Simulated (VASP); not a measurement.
# CdTe: density of states

CdTe, F-43m (no. 216), 2 atoms in the cell. LDA; PAW potentials Te, Cd (LDA set).

What the run is for: density of states.

## Input

INCAR.step1:
```
SYSTEM = CdTe
ALGO = Normal ; EDIFF = 1E-6
EFERMI = MIDGAP ; ENCUT = 550
GGA = CA ; GGA_COMPAT = .FALSE.
ISMEAR = 0 ; LASPH = .TRUE.
LCHARG = .TRUE. ; LREAL = .FALSE.
LWAVE = .FALSE. ; NBANDS = 25
NELM = 120 ; PREC = Accurate
SIGMA = 0.03
```

INCAR.step2, as INCAR.step1 but for:
```
- ISMEAR = 0
- LCHARG = .TRUE.
- SIGMA = 0.03
+ EMAX = 10.7953
+ EMIN = -11.2047
+ ICHARG = 11
+ ISMEAR = -5
+ LCHARG = .FALSE.
+ LORBIT = 11
+ NEDOS = 4001
```

KPOINTS.step1:
```
k-points
0
Gamma
  6 6 6
```

KPOINTS.step2:
```
Automatic mesh
0
Gamma
  17 17 17
  0 0 0
```

POSCAR:
```
CdTe
1.0
    0.0000000000      3.2050000000      3.2050000000
    3.2050000000      0.0000000000      3.2050000000
    3.2050000000      3.2050000000      0.0000000000
Te Cd
1 1
Direct
    0.7500000000      0.7500000000      0.7500000000
    0.0000000000      0.0000000000      0.0000000000
```

Commands (each step's output is kept before the next begins):
```
cat potpaw_LDA.64/Te/POTCAR potpaw_LDA.64/Cd/POTCAR > POTCAR
cp INCAR.step1 INCAR
cp KPOINTS.step1 KPOINTS
mpirun -np 1 vasp_std > vasp.out
cp INCAR.step2 INCAR
cp KPOINTS.step2 KPOINTS
mpirun -np 1 vasp_std > vasp.out
```

## Result

- Gap on the mesh (eV): 0.651
- Fermi level (eV): 2.795

Limits: Spin-orbit coupling is off, though it shifts bands of the heavy elements by a tenth of an eV or more.

VASP 6.6.1 took 171 s on 1 core (Intel Xeon Platinum 8259CL @ 2.50GHz (Skylake/Cascade Lake)), a shared host.
